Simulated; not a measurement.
# One structure, 5 elements: TiSe3, CrSe3, FeSe3, NiSe3, GaSe3

Plane-wave DFT with scalar-relativistic PAW potentials, cutoff 420 eV, Γ-centred meshes chosen by cell and gap, Gaussian smearing with energies taken to zero width. Every cell was relaxed (cell and atoms) in a run of its own, within the symmetry of its start. Functional: PBE.

All members share space group Pm-3n and the same sites; only the element on one set of sites changes (Ti, Cr, Fe, Ni, Ga). Members needn't be the stable form of their composition. Energies over the elements, where given, are against the elements' standard states in the same functional (H₂, N₂, O₂ and halogens uncorrected, Hg as a solid). The first member:

Space group Pm-3n (No. 223). a = 5.305 Å, b = 5.305 Å, c = 5.305 Å, α = 90.00°, β = 90.00°, γ = 90.00°
```
atom site symmetry x y z
  Ti    2a m-3.  0.0000  0.0000  0.0000
  Se    6c     -4m.2  0.0000  0.5000  0.2500
```

Problem. How do size, gap and binding change along the row?

Solution.
| compound | V (Å³/atom) | a (Å) | energy over elements (eV/atom) | largest moment (μB) |
| --- | --- | --- | --- | --- |
| TiSe3 | 18.66 | 5.305 | -0.287 | 0.00 |
| CrSe3 | 19.17 | 5.353 | 0.370 | 3.43 |
| FeSe3 | 18.99 | 5.335 | 0.576 | 3.31 |
| NiSe3 | 18.39 | 5.279 | 0.685 | no spin |
| GaSe3 | 21.10 | 5.527 | 0.417 | no spin |

Over the series the volume has no steady trend along the row (least for Ni); all are metallic on the mesh; binding against the elements is strongest for Ti. Moments appear for Cr, Fe, and a moment swells a cell.

Spin polarisation was left out for GaSe3, NiSe3 (a zero moment there is imposed), and a magnetic state may lie lower. Magnetic cells started from one order each; another order can shift an energy by tens of meV per atom.

Run times: 11 timed runs behind this took 5.6 s to 5.7 min of wall time each (median 28 s), on 1 to 4 threads of various AMD EPYC, Arm Neoverse and Intel Xeon processors (where recorded). Launch command of the longest: `dft run input.yaml --threads 1 --pin off --max-ram 2560MiB --backend cpu --events-out ev --progress --plain --runs-dir out`. Some hosts were shared, so the times are rough. The program was a development build.
